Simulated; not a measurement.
Crystal: CuO.

```
Cu O
1.0
     2.55255    0.00000    0.00000
     0.00000    2.55255    0.00000
     0.00000    0.00000    2.55255
Cu O
1 1
Direct
  0.00000 0.00000 0.00000
  0.50000 0.50000 0.50000
```

Measurements of this composition are mostly on another form, of space group No. 15.

- Program: an electronic-structure code
- Task: relaxation of cell and atoms
- Functional: PBE
- Potentials or basis: built-in PAW
- Cutoff: 420 eV (not typed: the program's choice for these potentials)
- k mesh: 10 × 10 × 10
- Occupations: fermi-dirac, width 0.05 eV
- Spin: no spin polarisation

At the start: volume 8.32 Å³/atom.

Q: How do energy, volume and symmetry change on relaxing?

A: It ends after 8 steps and the volume is 9.15 Å³/atom (+10.1 %); space group Pm-3m (No. 221, to 0.05 Å).

The path:
```tsv
step	energy change (eV)	largest force (eV/Å)	volume (Å³)
1	0.0000	0.0000	16.63
2	-0.0657	0.0000	17.36
3	-0.0876	0.0000	18.11
4	-0.0875	0.0000	18.22
5	-0.0991	0.0000	18.22
6	-0.0990	0.0000	18.30
7	-0.0989	0.0000	18.31
8	-0.0994	0.0000	18.31
```

Final structure:
```cif
data_structure
_symmetry_space_group_name_H-M 'P 1'
_symmetry_Int_Tables_number 1
_cell_length_a 2.6357
_cell_length_b 2.6357
_cell_length_c 2.6357
_cell_angle_alpha 90.000
_cell_angle_beta 90.000
_cell_angle_gamma 90.000
_cell_volume 18.31
loop_
_atom_site_label
_atom_site_type_symbol
_atom_site_fract_x
_atom_site_fract_y
_atom_site_fract_z
_atom_site_occupancy
Cu1 Cu 0.00000 0.00000 0.00000 1
O1 O 0.50000 0.50000 0.50000 1
```

Caveat: the plane-wave basis is chosen anew once the cell has moved, so the energies of steps on either side of that aren't comparable; the pressure holds a Pulay correction of +0.7 GPa for the finite cutoff; an odd number of electrons without spin polarisation forces a metal; a magnetic or distorted state may lie lower; the run has no spin polarisation.

Cost: the PBE cell relaxation behind this (2 atoms in its input) took 5.1 s on 2 threads of Arm Neoverse V2, with a peak memory of 0.28 GiB. The command was `dft run input.yaml --threads 2 --pin off --max-ram 5632MiB --backend cpu --events-out ev --progress --plain --runs-dir out`. The host was shared, and the program was a development build.
